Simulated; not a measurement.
## Ca$_{2}$ZrSe$_{4}$ (Cmmm) at 2 levels of theory

One geometry, relaxed with PBE; plane waves with PAW potentials, scalar-relativistic. No spin polarisation. Gaps are the least over mesh and band path; pressure is positive in compression.

```cif
data_structure
_symmetry_space_group_name_H-M 'Cmmm'
_symmetry_Int_Tables_number 65
_cell_length_a 8.5183
_cell_length_b 11.7092
_cell_length_c 4.0088
_cell_angle_alpha 90.000
_cell_angle_beta 90.000
_cell_angle_gamma 90.000
_cell_volume 399.85
loop_
_atom_site_label
_atom_site_type_symbol
_atom_site_symmetry_multiplicity
_atom_site_Wyckoff_symbol
_atom_site_fract_x
_atom_site_fract_y
_atom_site_fract_z
_atom_site_occupancy
Ca1 Ca 4 f 0.25000 0.75000 0.50000 1
Zr1 Zr 2 a 0.00000 0.00000 0.00000 1
Se1 Se 4 i 0.50000 0.73292 0.00000 1
Se2 Se 4 h 0.22002 0.00000 0.50000 1
```

```
level  cutoff (eV)  k mesh  gap (eV)  pressure (GPa)
  PBE          420   4×4×8      1.05             0.0
```

Problem. What comes out on the same cell with r2SCAN?

Solution.
| level | cutoff (eV) | k mesh | gap (eV) | pressure (GPa) |
| --- | --- | --- | --- | --- |
| r2SCAN | 500 | 4×4×8 | 1.39 | -0.6 |

The structure comes from a generated guess; another structure or a mixture of phases may lie lower.

Wall times with 7 atoms in the input, where recorded: PBE cell relaxation (2 runs), 91 s to 2.3 min each; PBE single point, 2.9 min; r2SCAN single point, 5.2 min. They ran on one thread of Arm Neoverse V1. The times give a sense of scale, and aren't a controlled comparison. The hosts were shared, and the program was a development build.
